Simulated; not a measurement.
**Li started in the widest void in diamond Ge, 129 atoms, charge +2**

All numbers come from an electronic-structure code (PAW, plane waves, no spin–orbit coupling) at the single k point (¼, ¼, ¼) without its symmetry partners. The atoms were relaxed with PBEsol in a fixed cell; other functionals are single points on those atoms unless said otherwise. The valence top and gap of the host come from its small cell on a dense mesh, with the band extrema sought between the mesh points, lined up by the mean potential, PBEsol gap 0.00 eV, r²SCAN gap 0.35 eV. The charge correction uses an assumed dielectric constant of 16.0.

Cell: a = 16.053 Å, b = 16.053 Å, c = 16.053 Å, α = 60.00°, β = 60.00°, γ = 60.00°.

Nearest atoms after relaxation, from the placed atom (for vacancies from the middle of the vacant sites): Ge at 2.53 Å, Ge at 2.53 Å, Ge at 2.54 Å, Ge at 2.56 Å, Ge at 2.85 Å, Ge at 2.86 Å, Ge at 2.86 Å, Ge at 2.86 Å.

Chemical potentials μ are those of reference phases of the elements at zero temperature by the same functional (the usual solids, diamond for C, grey Sn, and the molecules H2, N2, O2, F2, Cl2, Br2 and S8).

| functional | E(defect) − E(host) − Σ nμ + q·E_VBM (eV) | monopole (eV) | alignment (eV) | formation energy at E_F = VBM (eV) | moment (μB) | wall time, shared host |
| --- | --- | --- | --- | --- | --- | --- |
| PBEsol | -0.24 | 0.36 | -0.06 | 0.06 | 0.0 | 15 s on NVIDIA GB200 (relaxation) |

**Question.** Estimate the formation energy and moment that r²SCAN gives on these atoms.

**Answer.** 0.05 eV at E_F = VBM (-0.26 eV before the monopole term 0.36 eV and the alignment -0.05 eV), moment 0.0 μB.

r²SCAN one-electron levels near the gap (the ten most localised at most), from the host's valence top, not corrected for the charge's images:

| level (eV) | spin | filling | atoms sharing it | element of the atom with most weight |
| --- | --- | --- | --- | --- |
| -0.06 | up | 0.81 | 127.9 | spread |
| -0.06 | down | 0.81 | 127.9 | spread |
| -0.05 | up | 0.69 | 127.9 | spread |
| -0.05 | down | 0.69 | 127.9 | spread |
| 0.51 | up | 0.00 | 127.8 | spread |
| 0.51 | down | 0.00 | 127.8 | spread |

The charge may sit partly in a band of the host, at the cell's one k point and not at the band edge; then the formation energy is too high and the charge correction doesn't apply as it stands.

One k point and a cell of this size can leave errors of several tenths of an eV in such numbers.
